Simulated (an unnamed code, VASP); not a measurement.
## One calculation of SnGe2, two programs

```
Sn Ge
1.0
     0.00000    3.30766    3.30766
     3.30766    0.00000    3.30766
     3.30766    3.30766    0.00000
Sn Ge
1 2
Cartesian
  0.0000 0.0000 0.0000
  4.9615 4.9615 4.9615
  1.6538 1.6538 1.6538
```

The cell comes from a database or a generator and needn't be the stable form of this composition.

Alike in both runs: functional LDA; k mesh 12 × 12 × 12; occupations gaussian, width 0.1 eV; no spin polarisation.

The unnamed code relaxed the structure, and its values are those at the end. VASP's run is a single point on that final structure, the one shown.

|  | VASP | unnamed code |
| --- | --- | --- |
| version | VASP 6.6.1 | unnamed code |
| potentials or method | VASP PAW LDA potentials, release 64 (Sn_d, Ge_d) | scalar-relativistic, plane waves, PAW |
| plane-wave cutoff (eV) | 520 | 420 |
| valence electrons in the cell | 42 | 42 |

The unnamed code gave:

```
gap on the k mesh at the Fermi level (eV) : none
pressure (GPa)                            : 0.0
```

Estimate VASP's values.

gap on the k mesh at the Fermi level (eV): none; pressure (GPa): 0.1.

A gap of «none» marks a metal or a gap that the smearing closes.
